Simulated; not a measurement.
All numbers below come from an electronic-structure code, DFT PBE, scalar-relativistic, plane waves, PAW. All cells share a 420 eV cutoff and Γ-centred k meshes spaced at most about 0.3 Å⁻¹ (about 0.25 or finer for metals, 2π included). No spin polarisation.

All energies are static (0 K, no zero-point motion).

Two relaxed structures of Si₂Cl:

A. Space group R-3m (No. 166), trigonal, a = 3.881 Å, c = 16.501 Å. Si is surrounded by 3 Si at 2.34 Å and 1 Cl at 2.41 Å; Cl is surrounded by 2 Si at 2.41 Å.

B. Space group I4/mmm (No. 139), tetragonal, a = 3.493 Å, c = 10.389 Å. Si is surrounded by 1 Cl at 2.39 Å and 4 Si at 2.51 Å; Cl is surrounded by 2 Si at 2.39 Å.

Question: Which is lower in energy, and by how much?

Answer: A is lower, by 168 meV/atom. A has space group R-3m (No. 166), 23.9 Å³/atom and no gap on its mesh; B has space group I4/mmm (No. 139), 21.1 Å³/atom and no gap. A and B both hold Si–Si nets. The lower one is the more open, so pressure narrows the difference. Both come from invented guesses.

In R-3m, I4/mmm an odd number of electrons in the primitive cell allows no gap without spin; a larger cell or a magnetic state could open one. Cells relaxed within their symmetry can be saddle points.
